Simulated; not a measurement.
**Forms of ScSb₂P₃: one energy to predict**

Computed with DFT PBE, scalar-relativistic, plane waves, PAW. Settings: cutoff 420 eV, Γ-centred meshes spaced at most about 0.3 Å⁻¹, and about 0.25 Å⁻¹ or finer for metals (2π included), Gaussian smearing. No spin polarisation.

All energies are static (0 K, no zero-point motion). Rows are sorted by volume; energies count from the lowest form computed. Coordination counts P atoms around Sb and Sc (those within 1.25 times the shortest such distance or 1.15 times the sum of covalent radii; a plus sign parts nearer from farther groups; the shortest distance is added where it is long for a bond).

```
row    form    source  atoms                       coordination  V (Å³/atom)  gap on mesh (eV)  ΔE (meV/atom)
  1  P6/mmm  invented      6                     Sc 2+6, Sb 2+3         20.9                 0             23
  2    P6mm  invented      6              Sc 6, Sb 6 from 3.1 Å         21.6                 0            152
  3  P6/mmm  invented      6  Sc 12 from 3.8 Å, Sb 6 from 3.1 Å         21.7                 0            420
  4   P-3m1  invented      6            Sc 6+8 from 5.0 Å, Sb 1         22.2                 0            137
  5    Cmmm  invented      6                         Sc 2, Sb 6         22.3                 0            188
  6  P4/mmm  invented      6                       Sc 4, Sb 1+4         22.5                 0              0
  7  I4/mmm  invented      6           Sc 12 from 3.8 Å, Sb 2+2         27.4                 0              ?
```

The cell of row 7:

```cif
data_structure
_symmetry_space_group_name_H-M 'I4/mmm'
_symmetry_Int_Tables_number 139
_cell_length_a 5.6468
_cell_length_b 5.6468
_cell_length_c 10.3193
_cell_angle_alpha 90.000
_cell_angle_beta 90.000
_cell_angle_gamma 90.000
_cell_volume 329.04
loop_
_atom_site_label
_atom_site_type_symbol
_atom_site_symmetry_multiplicity
_atom_site_Wyckoff_symbol
_atom_site_fract_x
_atom_site_fract_y
_atom_site_fract_z
_atom_site_occupancy
Sc1 Sc 2 b 0.50000 0.50000 0.00000 1
Sb1 Sb 4 c 0.00000 0.50000 0.00000 1
P1 P 4 d 0.00000 0.50000 0.25000 1
P2 P 2 a 0.00000 0.00000 0.00000 1
```

Problem. How far above the lowest form does the open row lie?

Solution. 0.72 eV/atom, which puts it above row 3, the highest in the table. The shortest distance is 2.58 Å (Sb–P) in row 7 and 2.48 Å (Sc–P and P–P) in the lowest form (row 6).

An observed structure of this formula, if there is one, may be missing.

These runs have no spin–orbit coupling, which can matter for Sb. Cells relaxed within their symmetry can be saddle points. Some structure types and database cells were kept out of the candidates from the start, so a known form may be missing.
